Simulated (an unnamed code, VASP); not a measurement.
**PbS2 in VASP and in the unnamed code**

```
Pb S
1.0
     3.72603    0.00000    0.00000
    -1.86301    3.22683    0.00000
     0.00000    0.00000   32.00000
Pb S
1 2
Direct
  0.00000 0.00000 0.50000
  0.33333 0.66667 0.55246
  0.33333 0.66667 0.44754
```

The cell was built by a generator and needn't be a form met in nature.

Alike in both runs: functional PBE; dispersion D3(BJ); k mesh 12 × 12 × 1; occupations gaussian, width 0.01 eV; no spin polarisation.

The unnamed code relaxed the structure, and its values are those at the end. VASP's run is a single point on that final structure, the one shown.

```csv
,VASP,unnamed code
version,VASP 6.6.1,unnamed code
potentials or method,"VASP PAW PBE potentials, release 64 (Pb_d, S)","scalar-relativistic, plane waves, PAW"
plane-wave cutoff (eV),520,420
valence electrons in the cell,26,26
```

```tsv
	VASP	unnamed code	unnamed code less VASP
gap on the k mesh at the Fermi level (eV)	0.13	0.14	+0.007
least direct gap on the mesh (eV)	0.36	0.36	+0.002
```

Caveats: spin-orbit coupling is left out, which as a rule narrows the gap of such compounds by several tenths of an eV.
